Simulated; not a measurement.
Input file:

```yaml
crystal:
  lattice:
    - [21.7, 0.0, 0.0]
    - [0.0, 9.8, 0.0]
    - [0.0, 0.0, 7.3110448485]
  atoms:
    - { symbol: In, position: [0.7917765238, 0.4747578711, 0.3333333333] }
    - { symbol: In, position: [0.5972588413, 0.4747578711, 0.3333333333] }
    - { symbol: In, position: [0.6945176826, 0.4747578711, 0.8333333333] }
    - { symbol: In, position: [0.4027411587, 0.4747578711, 0.3333333333] }
    - { symbol: In, position: [0.5, 0.4747578711, 0.8333333333] }
    - { symbol: In, position: [0.2082234762, 0.4747578711, 0.3333333333] }
    - { symbol: In, position: [0.3054823174, 0.4747578711, 0.8333333333] }
    - { symbol: P, position: [0.6945176826, 0.5252421289, 0.1666666667] }
    - { symbol: P, position: [0.7917765238, 0.5252421289, 0.6666666667] }
    - { symbol: P, position: [0.5, 0.5252421289, 0.1666666667] }
    - { symbol: P, position: [0.5972588413, 0.5252421289, 0.6666666667] }
    - { symbol: P, position: [0.3054823174, 0.5252421289, 0.1666666667] }
    - { symbol: P, position: [0.4027411587, 0.5252421289, 0.6666666667] }
    - { symbol: P, position: [0.2082234762, 0.5252421289, 0.6666666667] }
basis:
  ecutwfc: 420
kpoints:
  mp_grid: { grid: [1, 1, 5] }
hamiltonian:
  xc: pbe
scf:
  occupations: { method: gaussian, width: 0.05 }
output:
  forces: true
  stress: true
  eigenvalues: true
  populations: true
  write_density: true
  write_potential: true
  elf: true
  volumetric_format: npy
relax:
  adjacent_minimum: "off"
  f_tol: 0.02
  max_steps: 45
  cell: { fix: [a, b, alpha, beta, gamma], stress_tol: 0.03 }
```

Command:
```bash
dft run input.yaml --threads 4 --pin off --max-ram 11264MiB --backend cpu --events-out ev --progress --plain --runs-dir out
```

All numbers below come from DFT PBE, scalar-relativistic, plane waves, PAW.

From the run's log, abridged:

```
Pseudopotentials: kind: paw
Pseudopotential: In, paw, valence charge 13, recommended cutoff 420 eV (normal)
Pseudopotential: P, paw, valence charge 5, recommended cutoff 420 eV (normal)
Functional definition: PBE
Crystal: 14 atoms, lattice volume = 1554.767 Å³
Basis set: ecut = 420 eV, 30457 PW (Γ), exchange–correlation on 300×144×100 points (8 copies of the dense FFT grid, shifted against one another)
Bands: 77, of which v1, the nominal top of the filled ones, is band 63 counted from 1 (62 counted from 0)
Symmetry: 2 space group operations
Space group: Pm (ITA 6), of the structure as read, at distance tolerance 1.2e-4 Å
k-points: 3 of 5 (time reversal used)
Initial density: superposition of atomic densities (neutral atoms: chi_scale 0, normalization atom), corrected by the library's trained network
Initial wavefunctions: pseudopotential atomic-orbital guess
Functional: x = pbe(κ = 0.804, μ = 0.21951497), c = pbe(β = 0.06672455)
SCF iter   1: F=—  HF=-44467.760861 eV  |F-HF|=—  |Δ(HF+E_count)|=         —  Δρ=2.84e-3  dr2=4.37e-1  ethr=1.77e-3  ⟨swp⟩=8.3  Hψ=984  notcnv=0  defer=5
SCF iter   2: F=—  HF=-44467.753861 eV  |F-HF|=—  |Δ(HF+E_count)|=   7.00e-3  Δρ=2.25e-3  dr2=1.78e-1  ethr=3.47e-4  ⟨swp⟩=3.0  Hψ=487  notcnv=0  defer=23
SCF iter   3: F=—  HF=-44467.723719 eV  |F-HF|=—  |Δ(HF+E_count)|=   3.01e-2  Δρ=1.01e-3  dr2=6.17e-2  ethr=1.42e-4  ⟨swp⟩=3.0  Hψ=429  notcnv=0  defer=23
SCF iter   4: F=—  HF=-44467.714006 eV  |F-HF|=—  |Δ(HF+E_count)|=   9.71e-3  Δρ=4.08e-4  dr2=9.42e-3  ethr=4.90e-5  ⟨swp⟩=2.7  Hψ=402  notcnv=0  defer=23
SCF iter   5: F=—  HF=-44467.712940 eV  |F-HF|=—  |Δ(HF+E_count)|=   1.07e-3  Δρ=1.47e-4  dr2=1.12e-3  ethr=7.47e-6  ⟨swp⟩=2.7  Hψ=377  notcnv=0  defer=23
SCF iter   6: F=—  HF=-44467.712926 eV  |F-HF|=—  |Δ(HF+E_count)|=   1.42e-5  Δρ=5.65e-5  dr2=1.07e-4  ethr=8.90e-7  ⟨swp⟩=2.0  Hψ=272  notcnv=0  defer=23
SCF iter   7: F=—  HF=-44467.712948 eV  |F-HF|=—  |Δ(HF+E_count)|=   2.22e-5  Δρ=2.29e-5  dr2=1.69e-5  ethr=8.46e-8  ⟨swp⟩=3.0  Hψ=476  notcnv=0  defer=23
SCF iter   8: F=—  HF=-44467.712849 eV  |F-HF|=—  |Δ(HF+E_count)|=   9.88e-5  Δρ=7.13e-6  dr2=1.52e-6  ethr=1.34e-8  ⟨swp⟩=2.3  Hψ=369  notcnv=0  defer=23
SCF iter   9: F=—  HF=-44467.712850 eV  |F-HF|=—  |Δ(HF+E_count)|=   7.44e-7  Δρ=2.87e-6  dr2=2.60e-7  ethr=1.21e-9  ⟨swp⟩=2.0  Hψ=339  notcnv=0  defer=23
SCF iter  10: F=-44467.712850 eV  HF=-44467.712850 eV  |F-HF|=2.47e-10  |Δ(HF+E_count)|=   1.69e-7  Δρ=1.18e-6  dr2=5.21e-8  ethr=7.94e-11  ⟨swp⟩=23.0  Hψ=2127  notcnv=0
SCF 1 converged in 10 iterations: F = -44467.712850 eV  dr2 = 5.21e-8
relax step   1: F+E_penalty+E_count = -44467.71285029 eV  Δ(F+E_penalty+E_count) = +0.000e0 eV  max|allowed force component| = 9.028e-1 eV/Å  Δτ_max = 0.0000 Å  P = -0.015 GPa  Ω = 1554.767 Å³  fix = [a, b, alpha, beta, gamma]  reactions: a +0.149, b +0.042 GPa; alpha +0.055 GPa/rad (10 SCF iters, dr2 threshold 1.00e-7 eV, accepted)
Crystal: 14 atoms, lattice volume = 1551.889 Å³
Basis set: ecut = 420 eV, 30373 PW (Γ), exchange–correlation on 300×144×100 points (8 copies of the dense FFT grid, shifted against one another)
Initial density: handed on by an earlier stage of this run
Initial wavefunctions: those handed on with the density
SCF iter   1: F=—  HF=-44468.623533 eV  |F-HF|=—  |Δ(HF+E_count)|=         —  Δρ=3.33e-3  dr2=2.49e-1  ethr=1.98e-4  ⟨swp⟩=4.3  Hψ=1236  notcnv=0  defer=1
SCF iter   2: F=—  HF=-44468.586835 eV  |F-HF|=—  |Δ(HF+E_count)|=   3.67e-2  Δρ=1.82e-3  dr2=1.21e-1  ethr=1.97e-4  ⟨swp⟩=4.3  Hψ=390  notcnv=0  defer=1
SCF iter   3: F=—  HF=-44468.573807 eV  |F-HF|=—  |Δ(HF+E_count)|=   1.30e-2  Δρ=1.18e-3  dr2=4.89e-2  ethr=9.63e-5  ⟨swp⟩=3.0  Hψ=359  notcnv=0  defer=16
SCF iter   4: F=—  HF=-44468.569337 eV  |F-HF|=—  |Δ(HF+E_count)|=   4.47e-3  Δρ=5.88e-4  dr2=1.53e-2  ethr=3.88e-5  ⟨swp⟩=2.0  Hψ=253  notcnv=0  defer=16
SCF iter   5: F=—  HF=-44468.566822 eV  |F-HF|=—  |Δ(HF+E_count)|=   2.52e-3  Δρ=1.99e-4  dr2=6.98e-4  ethr=1.22e-5  ⟨swp⟩=2.0  Hψ=256  notcnv=0  defer=16
SCF iter   6: F=—  HF=-44468.566647 eV  |F-HF|=—  |Δ(HF+E_count)|=   1.75e-4  Δρ=7.28e-5  dr2=1.16e-4  ethr=5.54e-7  ⟨swp⟩=2.0  Hψ=301  notcnv=0  defer=12
SCF iter   7: F=—  HF=-44468.566661 eV  |F-HF|=—  |Δ(HF+E_count)|=   1.37e-5  Δρ=2.37e-5  dr2=8.07e-6  ethr=9.24e-8  ⟨swp⟩=2.0  Hψ=278  notcnv=0  defer=12
SCF iter   8: F=-44468.566665 eV  HF=-44468.566665 eV  |F-HF|=7.51e-8  |Δ(HF+E_count)|=   4.26e-6  Δρ=5.94e-6  dr2=6.77e-7  ethr=1.11e-9  ⟨swp⟩=21.7  Hψ=2270  notcnv=0
SCF 2 converged in 8 iterations: F = -44468.566665 eV  dr2 = 6.77e-7
relax step   2: F+E_penalty+E_count = -44468.56666528 eV  Δ(F+E_penalty+E_count) = -8.538e-1 eV  max|allowed force component| = 9.757e-1 eV/Å  Δτ_max = 0.1949 Å  P = -0.144 GPa  Ω = 1551.889 Å³  energy of the carried Pulay correction = +1.487e-4 eV  fix = [a, b, alpha, beta, gamma]  reactions: a -0.136, b +0.001 GPa; alpha +0.035 GPa/rad (8 SCF iters, dr2 threshold 1.40e-6 eV, accepted)
Crystal: 14 atoms, lattice volume = 1550.290 Å³
Basis set: ecut = 420 eV, 30317 PW (Γ), exchange–correlation on 300×144×100 points (8 copies of the dense FFT grid, shifted against one another)
SCF iter   1: F=—  HF=-44469.186415 eV  |F-HF|=—  |Δ(HF+E_count)|=         —  Δρ=2.69e-3  dr2=1.04e-1  ethr=8.28e-5  ⟨swp⟩=3.3  Hψ=1289  notcnv=0
SCF iter   2: F=—  HF=-44469.165490 eV  |F-HF|=—  |Δ(HF+E_count)|=   2.09e-2  Δρ=1.27e-3  dr2=2.15e-2  ethr=8.28e-5  ⟨swp⟩=2.7  Hψ=345  notcnv=0
SCF iter   3: F=—  HF=-44469.165286 eV  |F-HF|=—  |Δ(HF+E_count)|=   2.04e-4  Δρ=5.31e-4  dr2=1.74e-2  ethr=1.70e-5  ⟨swp⟩=3.7  Hψ=419  notcnv=0
SCF iter   4: F=—  HF=-44469.162246 eV  |F-HF|=—  |Δ(HF+E_count)|=   3.04e-3  Δρ=1.56e-4  dr2=1.27e-3  ethr=1.38e-5  ⟨swp⟩=2.0  Hψ=283  notcnv=0
SCF iter   5: F=—  HF=-44469.162066 eV  |F-HF|=—  |Δ(HF+E_count)|=   1.80e-4  Δρ=8.36e-5  dr2=3.62e-4  ethr=1.01e-6  ⟨swp⟩=2.7  Hψ=298  notcnv=0
SCF iter   6: F=—  HF=-44469.162048 eV  |F-HF|=—  |Δ(HF+E_count)|=   1.82e-5  Δρ=3.84e-5  dr2=3.13e-5  ethr=2.87e-7  ⟨swp⟩=2.0  Hψ=283  notcnv=0
SCF iter   7: F=—  HF=-44469.162053 eV  |F-HF|=—  |Δ(HF+E_count)|=   5.31e-6  Δρ=1.56e-5  dr2=5.23e-6  ethr=2.48e-8  ⟨swp⟩=2.0  Hψ=340  notcnv=0
SCF iter   8: F=-44469.162055 eV  HF=-44469.162055 eV  |F-HF|=1.91e-7  |Δ(HF+E_count)|=   1.54e-6  Δρ=4.53e-6  dr2=3.12e-7  ethr=1.11e-9  ⟨swp⟩=18.0  Hψ=2007  notcnv=0
SCF 3 converged in 8 iterations: F = -44469.162055 eV  dr2 = 3.12e-7
relax step   3: F+E_penalty+E_count = -44469.16205480 eV  Δ(F+E_penalty+E_count) = -5.954e-1 eV  max|allowed force component| = 7.660e-1 eV/Å  Δτ_max = 0.1948 Å  P = -0.203 GPa  Ω = 1550.290 Å³  energy of the carried Pulay correction = +2.314e-4 eV  fix = [a, b, alpha, beta, gamma]  reactions: a -0.284, b -0.026 GPa; alpha -0.004 GPa/rad (8 SCF iters, dr2 threshold 1.40e-6 eV, accepted)
Crystal: 14 atoms, lattice volume = 1543.162 Å³
Basis set: ecut = 420 eV, 30169 PW (Γ), exchange–correlation on 300×144×100 points (8 copies of the dense FFT grid, shifted against one another)
   ...
Crystal: 14 atoms, lattice volume = 1493.076 Å³
Basis set: ecut = 420 eV, 29199 PW (Γ), exchange–correlation on 300×144×100 points (8 copies of the dense FFT grid, shifted against one another)
SCF iter   1: F=—  HF=-44470.537173 eV  |F-HF|=—  |Δ(HF+E_count)|=         —  Δρ=6.06e-4  dr2=6.12e-3  ethr=3.89e-6  ⟨swp⟩=3.3  Hψ=1288  notcnv=0
SCF iter   2: F=—  HF=-44470.536191 eV  |F-HF|=—  |Δ(HF+E_count)|=   9.82e-4  Δρ=2.70e-4  dr2=1.11e-3  ethr=3.89e-6  ⟨swp⟩=2.0  Hψ=420  notcnv=0
SCF iter   3: F=—  HF=-44470.536219 eV  |F-HF|=—  |Δ(HF+E_count)|=   2.83e-5  Δρ=1.51e-4  dr2=5.54e-4  ethr=8.84e-7  ⟨swp⟩=2.0  Hψ=272  notcnv=0
SCF iter   4: F=—  HF=-44470.536203 eV  |F-HF|=—  |Δ(HF+E_count)|=   1.60e-5  Δρ=5.22e-5  dr2=1.38e-4  ethr=4.40e-7  ⟨swp⟩=2.0  Hψ=279  notcnv=0
SCF iter   5: F=—  HF=-44470.536060 eV  |F-HF|=—  |Δ(HF+E_count)|=   1.43e-4  Δρ=1.30e-5  dr2=5.50e-6  ethr=1.10e-7  ⟨swp⟩=2.3  Hψ=285  notcnv=0
SCF iter   6: F=—  HF=-44470.536060 eV  |F-HF|=—  |Δ(HF+E_count)|=   4.56e-7  Δρ=6.55e-6  dr2=9.78e-7  ethr=4.36e-9  ⟨swp⟩=3.0  Hψ=339  notcnv=0
SCF iter   7: F=-44470.536060 eV  HF=-44470.536060 eV  |F-HF|=1.11e-8  |Δ(HF+E_count)|=   1.84e-7  Δρ=3.03e-6  dr2=1.64e-7  ethr=2.42e-10  ⟨swp⟩=15.3  Hψ=2025  notcnv=0
SCF 27 converged in 7 iterations: F = -44470.536060 eV  dr2 = 1.64e-7
relax step  27: F+E_penalty+E_count = -44470.53606013 eV  Δ(F+E_penalty+E_count) = -2.770e-3 eV  max|allowed force component| = 1.928e-2 eV/Å  Δτ_max = 0.0479 Å  P = -0.004 GPa  Ω = 1493.076 Å³  energy of the carried Pulay correction = +3.249e-3 eV  fix = [a, b, alpha, beta, gamma]  reactions: a -0.007, b -0.006 GPa; alpha +0.003 GPa/rad (7 SCF iters, dr2 threshold 3.05e-7 eV, accepted)
Crystal: 14 atoms, lattice volume = 1492.416 Å³
Basis set: ecut = 420 eV, 29183 PW (Γ), exchange–correlation on 300×144×100 points (8 copies of the dense FFT grid, shifted against one another)
SCF iter   1: F=—  HF=-44470.541147 eV  |F-HF|=—  |Δ(HF+E_count)|=         —  Δρ=1.35e-3  dr2=2.78e-2  ethr=2.14e-5  ⟨swp⟩=2.0  Hψ=1343  notcnv=0
SCF iter   2: F=—  HF=-44470.537015 eV  |F-HF|=—  |Δ(HF+E_count)|=   4.13e-3  Δρ=6.05e-4  dr2=5.24e-3  ethr=2.14e-5  ⟨swp⟩=2.0  Hψ=422  notcnv=0
SCF iter   3: F=—  HF=-44470.537212 eV  |F-HF|=—  |Δ(HF+E_count)|=   1.97e-4  Δρ=3.37e-4  dr2=2.60e-3  ethr=4.16e-6  ⟨swp⟩=2.0  Hψ=272  notcnv=0
SCF iter   4: F=—  HF=-44470.537167 eV  |F-HF|=—  |Δ(HF+E_count)|=   4.57e-5  Δρ=1.06e-4  dr2=6.06e-4  ethr=2.07e-6  ⟨swp⟩=2.0  Hψ=291  notcnv=0
SCF iter   5: F=—  HF=-44470.537100 eV  |F-HF|=—  |Δ(HF+E_count)|=   6.65e-5  Δρ=2.43e-5  dr2=1.81e-5  ethr=4.81e-7  ⟨swp⟩=2.0  Hψ=286  notcnv=0
SCF iter   6: F=—  HF=-44470.537084 eV  |F-HF|=—  |Δ(HF+E_count)|=   1.60e-5  Δρ=1.38e-5  dr2=4.95e-6  ethr=1.43e-8  ⟨swp⟩=3.0  Hψ=347  notcnv=0
SCF iter   7: F=—  HF=-44470.536959 eV  |F-HF|=—  |Δ(HF+E_count)|=   1.25e-4  Δρ=6.80e-6  dr2=9.11e-7  ethr=3.93e-9  ⟨swp⟩=2.0  Hψ=311  notcnv=0
SCF iter   8: F=—  HF=-44470.536960 eV  |F-HF|=—  |Δ(HF+E_count)|=   2.39e-7  Δρ=2.01e-6  dr2=7.74e-8  ethr=7.23e-10  ⟨swp⟩=2.0  Hψ=339  notcnv=0
SCF iter   9: F=—  HF=-44470.536960 eV  |F-HF|=—  |Δ(HF+E_count)|=   4.51e-8  Δρ=5.15e-7  dr2=4.80e-9  ethr=6.14e-11  ⟨swp⟩=2.7  Hψ=437  notcnv=0
SCF iter  10: F=—  HF=-44470.536960 eV  |F-HF|=—  |Δ(HF+E_count)|=   3.45e-9  Δρ=2.20e-7  dr2=8.06e-10  ethr=3.81e-12  ⟨swp⟩=2.3  Hψ=375  notcnv=0
SCF iter  11: F=—  HF=-44470.536960 eV  |F-HF|=—  |Δ(HF+E_count)|=  5.17e-10  Δρ=6.75e-8  dr2=1.28e-10  ethr=1.00e-12  ⟨swp⟩=2.0  Hψ=294  notcnv=0
SCF iter  12: F=-44470.536960 eV  HF=-44470.536960 eV  |F-HF|=1.46e-11  |Δ(HF+E_count)|=  3.64e-11  Δρ=1.68e-8  dr2=5.99e-12  ethr=1.00e-12  ⟨swp⟩=8.7  Hψ=1346  notcnv=0
SCF 28 converged in 12 iterations: F = -44470.536960 eV  dr2 = 5.99e-12
relax step  28: F+E_penalty+E_count = -44470.53695958 eV  Δ(F+E_penalty+E_count) = -8.995e-4 eV  max|allowed force component| = 1.967e-2 eV/Å  Δτ_max = 0.1025 Å  P = -0.015 GPa  Ω = 1492.416 Å³  energy of the carried Pulay correction = +3.284e-3 eV  fix = [a, b, alpha, beta, gamma]  reactions: a -0.011, b -0.023 GPa; alpha -0.003 GPa/rad (12 SCF iters, accepted)
Basis set: ecut = 420 eV, 29183 PW (Γ), exchange–correlation on 300×144×96 points (8 copies of the dense FFT grid, shifted against one another)
Initial wavefunctions: pseudopotential atomic-orbital guess (no wavefunctions were taken with the density)
SCF iter   1: F=—  HF=-44470.533810 eV  |F-HF|=—  |Δ(HF+E_count)|=         —  Δρ=3.45e-5  dr2=3.02e-6  ethr=6.64e-7  ⟨swp⟩=4.0  Hψ=1825  notcnv=0
SCF iter   2: F=—  HF=-44470.533925 eV  |F-HF|=—  |Δ(HF+E_count)|=   1.15e-4  Δρ=1.62e-5  dr2=6.31e-7  ethr=2.39e-9  ⟨swp⟩=3.0  Hψ=463  notcnv=0
SCF iter   3: F=—  HF=-44470.533927 eV  |F-HF|=—  |Δ(HF+E_count)|=   1.14e-6  Δρ=3.11e-6  dr2=5.46e-8  ethr=5.01e-10  ⟨swp⟩=3.0  Hψ=420  notcnv=0
SCF iter   4: F=—  HF=-44470.533927 eV  |F-HF|=—  |Δ(HF+E_count)|=   5.28e-8  Δρ=1.03e-6  dr2=6.88e-8  ethr=4.33e-11  ⟨swp⟩=3.3  Hψ=529  notcnv=0
SCF iter   5: F=—  HF=-44470.533927 eV  |F-HF|=—  |Δ(HF+E_count)|=   1.11e-8  Δρ=2.18e-7  dr2=2.07e-9  ethr=4.33e-11  ⟨swp⟩=2.0  Hψ=269  notcnv=0
SCF iter   6: F=—  HF=-44470.533927 eV  |F-HF|=—  |Δ(HF+E_count)|=  1.16e-10  Δρ=9.86e-8  dr2=1.52e-10  ethr=1.64e-12  ⟨swp⟩=2.7  Hψ=393  notcnv=0
SCF iter   7: F=-44470.533927 eV  HF=-44470.533927 eV  |F-HF|=1.46e-11  |Δ(HF+E_count)|=  1.46e-11  Δρ=2.58e-8  dr2=1.02e-11  ethr=1.00e-12  ⟨swp⟩=10.7  Hψ=1380  notcnv=0
SCF 29 converged in 7 iterations: F = -44470.533927 eV  dr2 = 1.02e-11
WARN: The output density's exchange-correlation potential varies sharply where the density is thin. Do not read a vacuum level from v_tot or v_xc, or from such a field of the output density. On a cell that repeats whose density bears no net charge and no dipole along the vacuum's axis use v_es (v_loc + v_h of the components); under efield.dipole_correction with no amplitude use v_es + v_field, which holds any external_charges[].barrier, or the levels of the report's work_function block, which leave it out; under a non-zero efield.amplitude the vacuum is tilted and has no level; on a cell that repeats and bears such a dipole with no correction it is tilted too, and efield.dipole_correction wi ...
SCF converged after 7 iterations
Free energy (F): -44470.533927 eV
Harris-Foulkes:  -44470.533927 eV  (|F-HF|=1.46e-11)
Internal energy: -44470.533927 eV  (E = F + TS)
E sigma→0 (E₀):  -44470.533927 eV
Fermi energy:    -1.655697 eV
--- Per-component energies (eV) ---
  E_band       = -1504.027223
  E_kinetic    = 2168.120276
  E_local      = -37303.313025  (includes V_loc(G=0)·N_el)
  E_nonlocal   = 2805.879720
  E_hartree    = 17048.055063
  E_xc         = -1925.548698
  E_vxc        = -1103.058866  (∫ρ·V_xc dr)
  E_paw        = -33064.399031  (= ΣΔE_a)
  E_vpaw       = -2167.765495  (= ΣTr[D̂ρ^β])
  E_aug_tail   = 0.000204  (compensation charges beyond the density's cutoff)
  E_ewald      = 5800.671564
  E_smearing   =  0.000000  (= −TS)
--- Forces (eV/Å), atoms counted from 1 ---
  atom   1  In    -0.00212969    -0.00261766     0.00379849
  atom   2  In     0.01013581     0.00254390    -0.01223483
  atom   3  In    -0.00436568     0.00398930    -0.00281306
  atom   4  In    -0.01013581     0.00254390    -0.01223483
  atom   5  In     0.00000000    -0.00660147     0.00305190
  atom   6  In     0.00212969    -0.00261766     0.00379849
  atom   7  In     0.00436568     0.00398930    -0.00281306
  atom   8  P     -0.00757179    -0.00515141    -0.00093675
  atom   9  P     -0.00411023     0.01749476    -0.00537588
  atom  10  P      0.00000000    -0.00079563     0.01981128
  atom  11  P     -0.00088443    -0.01256121     0.00613036
  atom  12  P      0.00757179    -0.00515141    -0.00093675
  atom  13  P      0.00088443    -0.01256121     0.00613036
  atom  14  P      0.00411023     0.01749476    -0.00537588
--- Stress (GPa, compression-positive) ---
       -0.011739       0.000000       0.000000
        0.000000      -0.023279       0.002807
        0.000000       0.002807      -0.011719
  P = ⅓ Tr σ = -0.0156 GPa (-0.156 kbar)
--- Band table (eV) ---
  k-point 0: bands = ["-16.9260", "-16.9253", "-16.7049", "-16.7035", "-16.6912", "-16.6809", "-16.6724", "-16.6706", "-16.5917", "-16.5587", "-16.5578", "-16.5427", "-16.5327", "-16.4741", "-16.4625", "-16.4525", "-16.4349", "-16.4293", "-16.4098", "-16.3974", "-16.3933", "-16.3930", "-16.3811", "-16.3721", "-16.3523", "-16.3478", "-16.3375", "-16.3215", "-16.2968", "-16.2950", "-16.2922", "-16.2699", "-16.2676", "-16.2403", "-16.2329", "-12.4475", "-12.1750", "-11.6613", "-11.1721", "-11.1560", "-11.1255", "-11.0517", "-7.4942", "-7.3434", "-6.9452", "-6.6118", "-6.1700", "-5.6742", "-5.3552", "-4.8680", "-4.7896", "-4.2944", "-4.2243", "-3.8838", "-3.7232", "-3.4711", "-3.3412", "-3.1525" ...
  k-point 1: bands = ["-16.9261", "-16.9254", "-16.7087", "-16.7065", "-16.6896", "-16.6802", "-16.6727", "-16.6712", "-16.5895", "-16.5584", "-16.5576", "-16.5433", "-16.5371", "-16.4810", "-16.4616", "-16.4485", "-16.4347", "-16.4305", "-16.4097", "-16.3974", "-16.3880", "-16.3875", "-16.3831", "-16.3750", "-16.3543", "-16.3495", "-16.3363", "-16.3193", "-16.2960", "-16.2905", "-16.2864", "-16.2697", "-16.2681", "-16.2396", "-16.2338", "-12.3634", "-12.1067", "-11.6353", "-11.3308", "-11.2622", "-11.1440", "-11.1126", "-7.2493", "-7.1991", "-7.0686", "-6.6802", "-6.1906", "-5.7553", "-5.4195", "-4.6306", "-4.6277", "-4.1280", "-4.1097", "-3.8543", "-3.6548", "-3.5020", "-3.4836", "-3.1996" ...
  k-point 2: bands = ["-16.9260", "-16.9254", "-16.7143", "-16.7115", "-16.6878", "-16.6790", "-16.6732", "-16.6723", "-16.5861", "-16.5578", "-16.5571", "-16.5452", "-16.5434", "-16.4868", "-16.4599", "-16.4458", "-16.4355", "-16.4310", "-16.4094", "-16.3992", "-16.3860", "-16.3830", "-16.3781", "-16.3743", "-16.3603", "-16.3493", "-16.3346", "-16.3178", "-16.2941", "-16.2813", "-16.2780", "-16.2704", "-16.2689", "-16.2391", "-16.2354", "-12.1268", "-11.9269", "-11.7209", "-11.5658", "-11.5332", "-11.1856", "-11.1376", "-7.2209", "-7.1110", "-6.7593", "-6.5796", "-6.2381", "-5.9105", "-5.7239", "-4.2004", "-4.1082", "-3.9232", "-3.8198", "-3.7873", "-3.6881", "-3.5847", "-3.5523", "-3.3363" ...
--- Relaxed structure (28 steps of the walk, 27 accepted, 1 SCFs on fresh bases) ---
  F+E_penalty+E_count = -44470.53392661 eV   max|allowed force component| = 1.981e-2 eV/Å   (the final SCF, on the basis selected at the relaxed cell)
  cell:  # Å, volume = 1492.4161 Å³
    - [21.7, 3.19082175e-127, 5.11005027e-127]
    - [1.44101627e-127, 9.8, 0.0]
    - [1.72165007e-127, 0.0, 7.01785066]
  atoms:
    - { symbol: In, position: [0.69378467, 0.34629017, 0.38671038] }
    - { symbol: In, position: [0.58780569, 0.61370771, 0.31769939] }
    - { symbol: In, position: [0.65615346, 0.44060324, 0.81340883] }
    - { symbol: In, position: [0.41219430, 0.61370771, 0.31769939] }
    - { symbol: In, position: [0.5, 0.64777365, 0.81453989] }
    - { symbol: In, position: [0.30621532, 0.34629017, 0.38671038] }
    - { symbol: In, position: [0.34384653, 0.44060324, 0.81340883] }
    - { symbol: P, position: [0.68315413, 0.52553290, 0.14629716] }
    - { symbol: P, position: [0.70555662, 0.23272705, 0.68307304] }
    - { symbol: P, position: [0.5, 0.73113638, 0.15529040] }
    - { symbol: P, position: [0.60531382, 0.65168388, 0.66789603] }
    - { symbol: P, position: [0.31684586, 0.52553290, 0.14629716] }
    - { symbol: P, position: [0.39468617, 0.65168388, 0.66789603] }
    - { symbol: P, position: [0.29444337, 0.23272705, 0.68307304] }
--- Löwdin populations: 14 sites ---
  site symbol q [e]
     0     In     12.5522
     1     In     12.6290
     2     In     12.6585
     3     In     12.6290
     4     In     12.6123
     5     In     12.5522
     6     In     12.6585
     7      P      5.2890
     8      P      5.3100
     9      P      5.2949
    10      P      5.3141
    11      P      5.2890
    12      P      5.3141
    13      P      5.3100
  spilling = 0.004661 (of n_electrons = 126.000000)
```

The relaxation met its thresholds.

Time: 2.4 min on 4 threads of AMD EPYC 9R45 96-Core Processor (Zen 5) (shared host), peak memory 2.1 GiB.